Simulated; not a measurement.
Single point on BSbCl2

This is artificial BSbCl2 built from the Cu3Au structure, one site taken by a third element and then distorted, one atom being moved towards a neighbour.

Method: DFT, PBE, all-electron full-potential LAPW, scalar-relativistic, point nucleus. Sampling: 2×2×2 (shift 0.5, 0.5, 0.5 mesh steps) mesh with 0.15 eV Fermi–Dirac smearing (a coarse mesh, not converged over the zone). For a metal, stress, forces and moments on so few k-points can be far from the converged ones. The run is spin-unpolarised. Atoms are numbered as listed.

```xyz
4
Lattice="4.3612 -0.0477 0.1392 -0.0477 4.4167 -0.0251 0.1392 -0.0251 4.3857" Properties=species:S:1:pos:R:3 pbc="T T T"
Sb    2.8982    2.0291    0.6299
Cl    2.9810    4.2841    3.1094
Cl    5.1211    2.1388    2.9668
B     5.9587    4.3715    0.0772
```

Task: What forces and pressure does this calculation give?

Result: 
Forces in eV/Å:
```
Sb1  -1.563  0.369  1.382
Cl2   0.619  0.024 -2.431
Cl3  -0.196 -0.265 -0.334
B4    1.139 -0.127  1.383
```

Stress tensor (GPa, compression positive):
```
 3.22  1.50 -2.35
 1.50  2.98  0.93
-2.35  0.93 10.59
```

```
All-electron E − TS, for this scheme : -202162.825 eV
Pressure                             : 5.60 GPa
Largest force                        : 2.508 eV/Å
```
